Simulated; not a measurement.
**ZrGeS (PbFCl type): a single-point run**

Wanted: a converged single-point run for ZrGeS (PbFCl type), and a check of what comes out. The structure is shown as the input types it.

Computed with an electronic-structure code (DFT PBE, scalar-relativistic, plane waves, PAW, unless a step's input says otherwise).

2 further runs of the same task are left out: 1 that didn't finish, 1 set aside as unsound or not needed. Runs told in other sessions of the task aren't counted.

### 1 Starting point

Symmetry: P4/nmm, No. 129, tetragonal system. Conventional cell: a = 2.554 Å, b = 2.554 Å, c = 5.662 Å, α = 90.00°, β = 90.00°, γ = 90.00°. Around Zr (site symmetry 4mm) lie 5 S at 1.90 to 1.96 Å and 4 Ge at 2.02 Å. Around Ge (site symmetry -4m2) lie 8 Ge at 1.81 to 2.55 Å and 4 Zr at 2.02 Å and 4 S at 2.50 Å. S (site symmetry 4mm) is surrounded by 5 Zr at 1.90 to 1.96 Å and 4 S at 2.27 Å and 4 Ge at 2.50 Å.

Structure file:

```
Zr Ge S
1.0
     2.55419    0.00000    0.00000
     0.00000    2.55419    0.00000
     0.00000    0.00000    5.66214
Zr Ge S
2 2 2
Direct
  0.50000 0.00000 0.27586
  0.00000 0.50000 0.72414
  0.00000 0.00000 0.00000
  0.50000 0.50000 0.00000
  0.50000 0.00000 0.62115
  0.00000 0.50000 0.37885
```

### 2 Running it

Input file input.yaml:

```yaml
crystal:
  lattice:
    - [2.5541865, 0.0, 0.0]
    - [0.0, 2.5541865, 0.0]
    - [0.0, 0.0, 5.66213928]
  atoms:
    - { symbol: Zr, position: [0.5, 0.0, 0.2758628248] }
    - { symbol: Zr, position: [0.0, 0.5, 0.7241371752] }
    - { symbol: Ge, position: [0.0, 0.0, 0.0] }
    - { symbol: Ge, position: [0.5, 0.5, 0.0] }
    - { symbol: S, position: [0.5, 0.0, 0.6211492702] }
    - { symbol: S, position: [0.0, 0.5, 0.3788507298] }
basis:
  ecutwfc: 420
  ecutrho_ratio: 4
kpoints:
  mp_grid: { grid: [8, 8, 4] }
hamiltonian:
  xc: pbe
scf:
  occupations: { method: gaussian, width: 0.05 }
  max_iter: 50
output:
  forces: true
  stress: true
```

Run with:

```
> dft run input.yaml --threads 4 --pin off --max-ram 7168MiB --backend cpu --events-out ev --progress --plain --runs-dir out
```

**Question.** How will this run end, and is anything wrong with its input?

This run ends as converged. It gives a pressure of 1125 GPa and a largest force of 8.8 eV/Å, which is large; a structure far from rest gives such values too, whatever the setting.

The structure is squeezed far below its natural size. The shortest distance in the input is 1.81 Å, between atoms 3 (Ge) and 4 (Ge).

Fix: use the intended lattice or bond lengths.

Of two timed runs behind this (inputs of 6 atoms), the shorter needed 1.9 s of wall time and the longer 28 s, on 4 threads of Arm Neoverse V1. Among them: PBE single point, 28 s. The hosts were shared, so the times are rough. The program was a development build.
